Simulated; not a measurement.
# Bi2Pt3S2, a known structure type with other elements, at an estimated volume

```
Bi Pt S
1.0
    -4.23060    4.26835    4.29675
     4.26191   -4.26452    4.32423
     4.26607    4.29999   -4.29293
Bi Pt S
4 6 4
Direct
  0.50808 0.02065 0.51280
  0.97513 0.96991 0.00409
  0.00055 0.49233 0.49518
  0.49583 0.51029 0.00402
  0.25472 0.54874 0.34228
  0.73547 0.93307 0.23744
  0.29682 0.23160 0.49930
  0.20386 0.74742 0.97386
  0.53491 0.27545 0.24321
  0.97866 0.22404 0.79170
  0.94802 0.47556 0.94820
  0.99984 0.98966 0.54476
  0.52702 0.54142 0.55531
  0.46801 0.99145 0.91424
```

Method: r2SCAN, no spin polarisation; PAW, plane waves to 500 eV, 3×3×3 (shifted by 0.5, 0.5, 0.5 steps) mesh, fermi-dirac occupations (width 0.0108 eV), atoms fixed.

Problem. What is the formation energy?

Solution. -0.06 eV an atom against the elements' usual phases (free molecules for gases, crystals otherwise, with no correction for O₂ or N₂), so it is bound against them; other compounds may still compete. Relaxing would lower it.

Problem. Where is the largest force?

Solution. The largest is on S11: 9.21 eV/Å, components (9.15, -0.53, -0.92). It makes 161° with the line to a nearest neighbour, Pt10 at 1.96 Å, pointing away from it.

Problem. How is the charge shared?

Solution. Bader charges in e: Bi +0.81 to +0.90, Pt -0.34 to -0.27, S -0.56 to -0.32. In the mean Bi gives up most and S takes most.

Problem. Is the cell too large or too small?

Solution. The pressure is 4.1 GPa (compression positive), so with the atoms held at these fractions the cell would first expand; the forces are large, so a full relaxation may end otherwise. The principal stresses -2.5, 2.8, 12.1 GPa differ, so its shape would change too.

Problem. What happens at the Fermi level?

Solution. It is a metal, with about 5 states/eV a cell as the mean within 0.25 eV of the Fermi level, mostly Bi p (41 %), Pt d (28 %) and S p (19 %).

Origin: a known structure type with other elements, at an estimated volume, so it need not be a known compound. Caveats: many states at the Fermi level without spin polarisation, so a magnetic state may lie lower; the k mesh is coarse if the cell is a metal; atoms or cell far from equilibrium.

Run time: the run behind this (14 atoms in its input) took 3.1 min of wall time on one thread (processor not recorded). The program was a development build.
